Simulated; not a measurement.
Computed with an electronic-structure code, DFT PBE, scalar-relativistic, plane waves, PAW. Settings: cutoff 420 eV, Γ-centred meshes spaced at most about 0.3 Å⁻¹, and about 0.25 Å⁻¹ or finer for metals (2π included), Gaussian smearing. No spin polarisation.

These are static total energies at zero pressure.

Problem. Which of these relaxed structures of Sn2GeTe4 is the lowest in energy?
A. Space group I-42m (No. 121), tetragonal, a = 7.567 Å, c = 8.523 Å. Around Sn lie 4 Te at 3.12 Å, 2 Ge at 3.78 Å and 4 Te at 3.85 Å; Ge is surrounded by 4 Te at 2.68 Å; around Te lie 1 Ge at 2.68 Å and 2 Sn at 3.12 Å.
B. Space group Fd-3m (No. 227), cubic, a = 12.555 Å. Around Sn lie 6 Te at 3.14 Å; Ge has 4 Te at 2.72 Å; Te is surrounded by 1 Ge at 2.72 Å and 3 Sn at 3.14 Å.
C. Space group R3m (No. 160), trigonal, a = 4.258 Å, c = 42.066 Å. Around Sn on its first site lie 3 Te at 2.98 Å and 3 Te at 3.21 Å; Sn on its second site has 6 Te at 3.04–3.14 Å; Ge has 3 Te at 2.85 Å and 3 Te at 3.23 Å; Te on its first site is surrounded by 3 Sn at 2.98 Å; 3 more sites not described.
D. Space group P-3m1 (No. 164), trigonal, a = 4.162 Å, c = 14.973 Å. Around Sn lie 3 Te at 2.96 Å and 3 Te at 3.45 Å; Ge is surrounded by 6 Te at 2.92 Å; Te on its first site is surrounded by 3 Ge at 2.92 Å and 3 Sn at 3.45 Å; Te on its second site is surrounded by 3 Sn at 2.96 Å.

Solution. C. The next of these, D, lies 37 meV/atom higher. Forms: C R3m; D P-3m1; B spinel type, Fd-3m; A I-42m. Counting Ge or Te atoms around Sn (for each partner element, those within 1.25 times its shortest distance or 1.15 times the sum of covalent radii, where it is the nearest in units of that sum or under 1.3; a plus sign parts groups by distance over the sum of covalent radii): C has Sn 6; D has Sn 3+3; B has Sn 6; A has Sn 4+4. All come from invented guesses. The lowest form computed isn't among them: it has space group R-3m (No. 166), 31.4 Å³/atom and lies 5 meV/atom below the best shown.

The k mesh leaves some 4 meV/atom of noise in the energy of each metallic cell. No dispersion correction is applied, so the spacing and binding between layers, chains or molecules are poorly described (R3m, P-3m1, I-42m), and this can change margins and order among such cells. These runs have no spin–orbit coupling, which can matter for Te. Cells relaxed within their symmetry can be saddle points. Some candidate types were left out of the draw beforehand, so a known form may be missing.
